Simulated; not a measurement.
Molecular dynamics on a 2×2×1 supercell (16 atoms) of Hg2SeO (ordering on zincblende), relaxed with r2SCAN. Forces come from r2SCAN: a Langevin thermostat at fixed volume, 100 K, steps of 1 fs. Spin polarisation is off, nuclei are classical, and the run is far too short for thermal averages. The structure comes from a prototype and may be hypothetical.

```yaml
crystal:
  lattice:
    - [8.1511605436, 0.0, 0.0]
    - [0.0, 8.1511605436, 0.0]
    - [0.0, 0.0, 5.5108812283]
  atoms:
    - { symbol: O, position: [0.0, 0.0, 0.0] }
    - { symbol: Hg, position: [0.0, 0.25, 0.8050886442] }
    - { symbol: Se, position: [0.25, 0.25, 0.5] }
    - { symbol: Hg, position: [0.25, 0.0, 0.1949113558] }
    - { symbol: O, position: [0.0, 0.5, 0.0] }
    - { symbol: Hg, position: [0.0, 0.75, 0.8050886442] }
    - { symbol: Se, position: [0.25, 0.75, 0.5] }
    - { symbol: Hg, position: [0.25, 0.5, 0.1949113558] }
    - { symbol: O, position: [0.5, 0.0, 0.0] }
    - { symbol: Hg, position: [0.5, 0.25, 0.8050886442] }
    - { symbol: Se, position: [0.75, 0.25, 0.5] }
    - { symbol: Hg, position: [0.75, 0.0, 0.1949113558] }
    - { symbol: O, position: [0.5, 0.5, 0.0] }
    - { symbol: Hg, position: [0.5, 0.75, 0.8050886442] }
    - { symbol: Se, position: [0.75, 0.75, 0.5] }
    - { symbol: Hg, position: [0.75, 0.5, 0.1949113558] }
kpoints:
  mp_grid: { grid: [2, 2, 2] }
hamiltonian:
  xc: r2scan
scf:
  occupations: { method: fermi_dirac, width: 0.02 }
md:
  ensemble: nvt_langevin
  temperature: 100
  timestep: 1.0
  n_steps: 20
  initial_velocities: maxwell_boltzmann
  seed: 1474
```

Command: `dft run input.yaml --threads 4 --pin off --max-ram 3686MiB --backend cpu --events-out ev --progress --plain --runs-dir out`. Wall time 4.6 min on 4 threads of Arm Neoverse V1, with other jobs on the host; peak host memory 2.4 GiB.

Problem. How do temperature and energy develop?

Solution. The temperature goes from 94 K to 100 K in 20 fs. By the last step the atoms have moved 0.03 Å in the root mean square, the drift of the whole cell taken out, 0.06 Å at most.
```csv
step,t (fs),T (K),free energy F from step 0 (meV/atom),kinetic energy (meV/atom),largest force (eV/Å)
0,0,94,0.0,12.1,0.01
1,1,94,0.0,12.1,0.02
2,2,99,0.0,12.9,0.04
3,3,105,0.1,13.6,0.07
4,4,103,0.2,13.3,0.09
5,5,104,0.3,13.5,0.11
6,6,110,0.4,14.2,0.13
7,7,115,0.5,14.9,0.15
8,8,115,0.7,14.8,0.18
9,9,116,0.9,15.0,0.20
10,10,115,1.1,14.8,0.22
11,11,115,1.3,14.8,0.24
12,12,115,1.6,14.9,0.26
13,13,112,1.8,14.5,0.28
14,14,111,2.1,14.3,0.31
15,15,108,2.4,13.9,0.33
16,16,103,2.7,13.3,0.35
17,17,98,3.0,12.7,0.37
18,18,100,3.2,12.9,0.40
19,19,99,3.5,12.8,0.42
20,20,100,3.8,13.0,0.44
```

Positions (Å) and forces (eV/Å) at step 20:
```
O    0.006  -0.003  -0.035    -0.094   0.114   0.153
Hg  -0.025   2.044   4.443     0.224   0.055   0.001
Se   2.067   2.086   2.777    -0.318  -0.265  -0.151
Hg   2.004  -0.007   1.081     0.089   0.156   0.034
O   -0.018   4.125  -0.025     0.096  -0.237   0.172
Hg   0.000   6.112   4.438     0.030   0.055  -0.154
Se   2.070   6.138   2.774    -0.325  -0.031  -0.179
Hg   2.038   4.080   1.092     0.012   0.096  -0.123
O    4.045  -0.003  -0.007     0.152   0.029   0.072
Hg   4.083   2.025   4.415     0.046  -0.105   0.199
Se   6.130   2.053   2.766    -0.033  -0.150  -0.185
Hg   6.117  -0.011   1.084    -0.111  -0.011  -0.021
O    4.055   4.055  -0.040     0.110   0.113   0.209
Hg   4.083   6.105   4.413    -0.001   0.020   0.321
Se   6.089   6.100   2.772     0.266   0.046  -0.251
Hg   6.119   4.051   1.070    -0.144   0.116  -0.097
```
